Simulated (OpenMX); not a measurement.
Runs of OpenMX 3.8.5 on VAs. The structure is cubic, space group Pm-3m (No. 221). The conventional cell has a = 3.068 Å, b = 3.068 Å, c = 3.068 Å, α = 90.00°, β = 90.00°, γ = 90.00°. V (site symmetry m-3m) has 8 As at 2.66 Å as nearest neighbours. Around As (site symmetry m-3m) lie 8 V at 2.66 Å. The cell was built by a generator and needn't be a form met in nature.

```tsv
level	gap on the mesh (eV)	pressure (GPa)	moment (μB)
PBE	none	3.2	0.00
PBE+D3	none	-3.0	0.00
PBE+D3(BJ)	none	-4.1	0.00
PBE+D4	none	(a)	0.00
```

Alike in all rows: task single point; potentials or basis OpenMX 2013 PBE set, V6.0-s3p2d2, As7.0-s3p2d2, grid cutoff 500 Ry; spin collinear, ferromagnetic start; cell as given; k mesh 7 × 7 × 7; smearing fermi-dirac 0.05 eV.

Task: Fill in the values left out.

Result: (a) -1.8.

Caveats: the basis of atomic orbitals isn't converged, which shifts pressures, moduli and gaps; pairwise dispersion overbinds metals, which lowers pressure and volume (some runs).

A k mesh can miss the band edges, and the runs leave out spin-orbit coupling on As.

A gap of «none» marks a metal or a gap under the smearing width.

Wall time of the runs with 2 atoms in the input: PBE+D3(BJ) single point, 14 min; PBE+D4 single point, 14 min; PBE single point, 14 min; PBE+D3 single point, 14 min. They ran on one thread of Intel Xeon at 2.5 GHz (Skylake/Cascade Lake). Each time covers all that its run computed. The hosts were shared with other jobs, which can slow a run.
